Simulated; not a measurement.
Steps from a short run of molecular dynamics on a 1×1×1 supercell (3 atoms) of PtS2 (3R-MoS2 type), relaxed with r2SCAN+rVV10; forces from PBEsol, 4×4×4 mesh, Fermi-Dirac smearing of 0.086 eV, constant energy and volume (NVE), started at 1000 K. Spin polarisation is off, nuclei are classical, and the run is far too short for thermal averages. The structure comes from a prototype and may be hypothetical.

Cell vectors in Å:
```
 1.7391  1.0041  5.0959
-1.7391  1.0041  5.0959
 0.0000 -2.0082  5.0959
```

Problem. At 30 fs the positions in Å are
```
Pt  -0.014  -0.061  -0.050
S    0.001   0.293   6.600
S    0.082   0.079   3.695
```
What are the forces, and how far does the free energy (smearing included) lie above that of step 0, with the atoms on their sites?

Solution. 8.7 meV an atom; forces in eV/Å:
```
Pt   0.490   0.022   0.157
S   -0.050   0.165  -0.231
S   -0.440  -0.187   0.074
```

The PBEsol dynamics run behind this (3 atoms in its input) took 25 s (wall time) on 4 threads of Arm Neoverse V1, with a peak memory of 0.38 GiB. The host was shared with other jobs. The program was a development build.
